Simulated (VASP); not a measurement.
## VASP 6.6.1 run: SiO$_{2}$

INCAR

```
PREC = Accurate
NSW = 0
LCHARG = .FALSE.
LASPH = .TRUE.
LWAVE = .FALSE.
ADDGRID = .TRUE.
NBANDS = 15
ENCUT = 500
SIGMA = 0.02
ISIF = 2
GGA = PE
LREAL = .FALSE.
NELM = 86
ISMEAR = -1
IBRION = -1
EDIFF = 1E-7
```

KPOINTS

```
KPOINTS created by Atomic Simulation Environment
0
Gamma
8 8 8
0 0 0
```

POSCAR

```
Si O
 1.0000000000000000
    -0.0180000000000000    2.2475999999999998    2.2343999999999999
     2.2707999999999999   -0.0466000000000000    2.2629999999999999
     2.2621000000000002    2.2675000000000001   -0.0379000000000000
 Si  O
   1   2
Cartesian
  2.2746135400000003  2.1591989200000001  4.3070690000000003
  1.1684266700000001  1.2246049100000000  0.7672544500000000
  3.3937801099999998  3.4758940500000000  3.1695813899999998
```

The recommended PBE PAW datasets give the neutral cell 16 valence electrons.

Command

```
mpirun -np 1 vasp_std
```

OSZICAR

```
N       E                     dE             d eps       ncg     rms          rms(c)
DAV:   1     0.493349008626E+02    0.49335E+02   -0.85370E+03  8064   0.981E+02
DAV:   2    -0.205069140921E+02   -0.69842E+02   -0.63271E+02 10241   0.217E+02
DAV:   3    -0.225001066224E+02   -0.19932E+01   -0.19880E+01  9487   0.350E+01
DAV:   4    -0.225069571087E+02   -0.68505E-02   -0.68501E-02  9991   0.245E+00
DAV:   5    -0.225069934960E+02   -0.36387E-04   -0.36387E-04  9557   0.169E-01    0.113E+01
DAV:   6    -0.196687893504E+02    0.28382E+01   -0.54874E+00  8269   0.218E+01    0.422E+00
DAV:   7    -0.196707281680E+02   -0.19388E-02   -0.26910E-01 10348   0.423E+00    0.179E+00
DAV:   8    -0.196672485909E+02    0.34796E-02   -0.15731E-02  8444   0.134E+00    0.522E-01
DAV:   9    -0.196686993410E+02   -0.14508E-02   -0.27315E-03  9305   0.520E-01    0.172E-01
DAV:  10    -0.196689205581E+02   -0.22122E-03   -0.38802E-04  9109   0.163E-01    0.389E-02
DAV:  11    -0.196689395498E+02   -0.18992E-04   -0.21219E-05 10383   0.530E-02    0.935E-03
DAV:  12    -0.196689422580E+02   -0.27083E-05   -0.72297E-06  9032   0.253E-02    0.573E-03
DAV:  13    -0.196689434457E+02   -0.11877E-05   -0.21500E-06  8976   0.119E-02    0.253E-03
DAV:  14    -0.196689434822E+02   -0.36498E-07   -0.61864E-08  8308   0.251E-03
   1 F= -.19668943E+02 E0= -.19668943E+02  d E =-.253145E-12
```

From OUTCAR

```
k-points           NKPTS =    260   k-points in BZ     NKDIM =    260   number of bands    NBANDS=     15

   NELECT =      16.0000    total number of electrons

   dimension x,y,z NGX =    24 NGY =   24 NGZ =   24
   dimension x,y,z NGXF=    48 NGYF=   48 NGZF=   48

  energy-cutoff  :      500.00
  volume of cell :       23.53
      direct lattice vectors                 reciprocal lattice vectors
    -0.018000000  2.247600000  2.234400000    -0.217982704  0.221195733  0.223288928
     2.270800000 -0.046600000  2.263000000     0.218921834 -0.214760196  0.217792521
     2.262100000  2.267500000 -0.037900000     0.220568769  0.217346260 -0.216853391

 k-points in reciprocal lattice and weights: KPOINTS created by Atomic Simulation Env
   0.00000000  0.00000000  0.00000000       0.002
   0.12500000  0.00000000  0.00000000       0.004
   0.25000000  0.00000000  0.00000000       0.004
   0.37500000  0.00000000  0.00000000       0.004
   0.50000000  0.00000000  0.00000000       0.002
   0.00000000  0.12500000 -0.00000000       0.004
   0.12500000  0.12500000 -0.00000000       0.004
   0.25000000  0.12500000  0.00000000       0.004
   ...

 E-fermi :  10.1204

 k-point     1 :       0.0000    0.0000    0.0000
  band No.  band energies     occupation
      1     -13.5003      2.00000
      2      -6.6921      2.00000
      3       3.2729      2.00000
      4       3.4501      2.00000
      5       3.9007      2.00000
      6       6.4160      2.00000
      7       7.5189      2.00000
      8       7.7150      2.00000
      9      11.3660      0.00000
     10      14.5403      0.00000
     11      15.3898      0.00000
     12      16.5359      0.00000
     13      21.9045      0.00000
     14      22.2928      0.00000
     15      24.0058      0.00000

 k-point     2 :       0.1250    0.0000    0.0000
  band No.  band energies     occupation
      1     -13.2838      2.00000
      2      -6.9694      2.00000
      3       3.2466      2.00000
      4       3.4683      2.00000
      5       3.7748      2.00000
      6       6.1844      2.00000
      7       6.7634      2.00000
      8       7.3461      2.00000
      9      12.1958      0.00000
     10      14.8817      0.00000
     11      15.7785      0.00000
     12      16.9530      0.00000
     13      22.3172      0.00000
     14      22.6303      0.00000
     15      24.8981      0.00000

 k-point     3 :       0.2500    0.0000    0.0000
  band No.  band energies     occupation
      1     -12.6585      2.00000
      2      -7.7495      2.00000
      3       3.1432      2.00000
      4       3.4948      2.00000
      5       3.6253      2.00000
      6       5.2326      2.00000
      7       5.8727      2.00000
      8       6.6171      2.00000
      9      13.2755      0.00000
     10      16.2103      0.00000
     11      16.9119      0.00000
     12      18.1079      0.00000
     13      23.1334      0.00000
     14      23.4105      0.00000
     15      26.1706      0.00000

 ...

  Total        0.8039471      0.8108289      3.7527486     -0.4628968     -0.7519040     -0.0056915
  in kB       54.7365912     55.2051376    255.5051977    -31.5162433    -51.1932442     -0.3875056
  external PRESSURE =     121.8156422 kB  Pullay stress =       0.0000000 kB

 POSITION                                       TOTAL-FORCE (eV/Angst)
 -----------------------------------------------------------------------------------
      2.27461      2.15920      4.30707         0.610624      0.718514     -0.284927
      1.16843      1.22460      0.76725        -0.917849     -0.355714      2.447408
      3.39378      3.47589      3.16958         0.307225     -0.362801     -2.162481
 -----------------------------------------------------------------------------------
    total drift:                                0.000032     -0.000020     -0.000075

  FREE ENERGIE OF THE ION-ELECTRON SYSTEM (eV)
  ---------------------------------------------------
  free  energy   TOTEN  =       -19.6689434822 eV

  energy  without entropy=      -19.6689434822  energy(sigma->0) =      -19.66894348
```

It converged. Results: gap between bands v and c on the k mesh 1.58 eV; least direct gap on the k mesh 1.58 eV; pressure 12.2 GPa; largest force 2.64 eV/Å. Band v is the last that the valence electrons fill when counted band by band, and c is the next.

On sound settings PBE gives a gap of 1.58 eV on its mesh and a pressure of 12.3 GPa for the intended cell.

The run took about 25 s on one core of a shared host (Intel Xeon 6975P-C) and held 0.23 GiB at most.
